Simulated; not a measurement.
# Computed properties of SnI2 (fluorite)

All numbers come from an electronic-structure code. Note: simulated data, non-magnetic, for a generated structure that need not be the stable one.

The cell is SnI2 (fluorite); cell and atoms were relaxed with r2SCAN. Space group Fm-3m (No. 225), cubic; a = 7.829 Å in the conventional setting, 39.99 Å³ an atom. Sn is surrounded by 8 I at 3.39 Å; I is surrounded by 4 Sn at 3.39 Å.

```
Sn I
1.0
     0.00000    3.91440    3.91440
     3.91440    0.00000    3.91440
     3.91440    3.91440    0.00000
Sn I
1 2
Direct
  0.00000 0.00000 0.00000
  0.25000 0.25000 0.25000
  0.75000 0.75000 0.75000
```

Relaxed lattice by functional, symmetry kept:
```json
{"functional": "PBE", "k mesh": "6×6×6", "a (Å)": "7.861", "volume (Å³/atom)": "40.48"}
{"functional": "r2SCAN", "k mesh": "6×6×6", "a (Å)": "7.829", "volume (Å³/atom)": "39.99"}
{"functional": "PBEsol", "k mesh": "6×6×6", "a (Å)": "7.685", "volume (Å³/atom)": "37.83"}
{"functional": "LDA", "k mesh": "6×6×6", "a (Å)": "7.606", "volume (Å³/atom)": "36.66"}
{"functional": "HSE06", "k mesh": "4×4×4", "a (Å)": "7.809", "volume (Å³/atom)": "39.69"}
```

On this one geometry the levels give:
```json
{"level": "LDA", "k mesh": "6×6×6", "gap (eV)": "1.30", "kind": "indirect", "edges": "X → Γ–X (0.47)", "least direct gap (eV)": "1.57", "rough cost": "2.2 core-seconds"}
{"level": "PBE", "k mesh": "6×6×6", "gap (eV)": "1.45", "kind": "indirect", "edges": "X → Γ–X (0.50)", "least direct gap (eV)": "1.73", "rough cost": "4 core-seconds"}
{"level": "PBE+SOC", "k mesh": "6×6×6", "gap (eV)": "1.32", "kind": "indirect", "edges": "X → Γ", "least direct gap (eV)": "1.69", "rough cost": "16 core-seconds"}
{"level": "r2SCAN", "k mesh": "6×6×6", "gap (eV)": "1.75", "kind": "indirect", "edges": "X → Γ–X (0.47)", "least direct gap (eV)": "2.12", "rough cost": "6 core-seconds"}
{"level": "r2SCANh", "k mesh": "4×4×4", "gap (eV)": "2.23", "kind": "indirect", "edges": "X → Γ–X (0.47)", "least direct gap (eV)": "2.61", "rough cost": "2.1 core-minutes"}
{"level": "HSE06", "k mesh": "4×4×4", "gap (eV)": "2.13", "kind": "indirect", "edges": "X → Γ–X (0.47)", "least direct gap (eV)": "2.47", "rough cost": "110 core-seconds"}
{"level": "HSE06+SOC", "k mesh": "4×4×4", "gap (eV)": "1.96", "kind": "indirect", "edges": "X → Γ", "least direct gap (eV)": "2.43", "rough cost": "13 core-minutes"}
{"level": "DDH-PBE0", "k mesh": "4×4×4", "gap (eV)": "2.07", "kind": "indirect", "edges": "X → Γ–X (0.47)", "least direct gap (eV)": "2.38", "rough cost": "2.4 core-minutes"}
{"level": "PBE0", "k mesh": "4×4×4", "gap (eV)": "2.78", "kind": "indirect", "edges": "X → Γ–X (0.47)", "least direct gap (eV)": "3.12", "rough cost": "110 core-seconds"}
{"level": "G0W0@PBE (358 empty bands, 120 eV, 4×4×4)", "k mesh": "4×4×4", "gap (eV)": "2.10", "kind": "–", "edges": "X → Γ–X (0.50) (mesh)", "least direct gap (eV)": "–", "rough cost": "120 core-seconds"}
{"level": "G0W0@PBE (888 empty bands, 220 eV, 4×4×4)", "k mesh": "4×4×4", "gap (eV)": "2.16", "kind": "–", "edges": "X → Γ–X (0.50) (mesh)", "least direct gap (eV)": "–", "rough cost": "16 core-minutes"}
```
PBE: smearing of 0.02 eV; the others have fixed occupations.
Wave cutoffs: 420 eV, 500 eV (r2SCAN, r2SCANh).
Points off the special ones are mesh points or PBE's searched band edges, reused at the other levels. Set aside, since their points miss a band edge that the other levels read or their mesh is too coarse: LC-ωPBE.
The G0W0 gap is PBE's gap over the path plus the quasiparticle shift read on the mesh. G0W0 values are finite-basis, finite-mesh values.
Costs come from shared machines and give only the order; PBE's includes the band path. The runs had 2 threads of Intel(R) Xeon(R) 6975P-C (Granite Rapids), on a shared host.

The HSE06 gap is indirect, 2.13 eV (X to Γ–X (0.47 of the way from Γ)), below the direct gap of 2.47 eV at X. Spin-orbit coupling changes the PBE gap by -0.12 eV, to 1.32 eV; at Γ the threefold valence level splits into a fourfold and a twofold level 0.92 eV apart, the fourfold one on top. Spin-orbit coupling changes the HSE06 gap by -0.16 eV, to 1.96 eV; at Γ the threefold valence level splits into a fourfold and a twofold level 1.01 eV apart, the fourfold one on top.

Set against the finite-basis gap of 2.16 eV from G0W0@PBE (888 empty bands, 220 eV, 4×4×4), the closest functional is HSE06, which differs by -0.03 eV, at about 19 times r2SCAN's cost; G0W0 itself took about 170 times r2SCAN's cost. The others: r2SCANh +0.07, DDH-PBE0 -0.09, r2SCAN -0.41, PBE0 +0.62, PBE -0.71, LDA -0.86 eV. The yardstick still moved by +0.07 eV in its last step of bands and cutoff, so this order can change. r2SCAN covers 45 % of the step from PBE to HSE06, while HSE06 needs about 19 times r2SCAN's cost (on a coarser mesh). For gaps to 0.1 eV, spin-orbit coupling (up to 0.16 eV here) has to be included. All these functionals give a gap of the same kind, indirect.

r2SCAN (ground state on 6×6×6): The electronic dielectric tensor ε∞ is 7.58 in all directions. Born charges, averaged over directions: Sn +4.54, I -2.27 e. PBE (ground state on 6×6×6): The electronic dielectric tensor ε∞ is 8.28 in all directions. Born charges, averaged over directions: Sn +4.43, I -2.22 e.

Only the levels marked +SOC include spin-orbit coupling.

The meshes of the hybrids are coarse, so their gaps aren't converged to the digits shown.
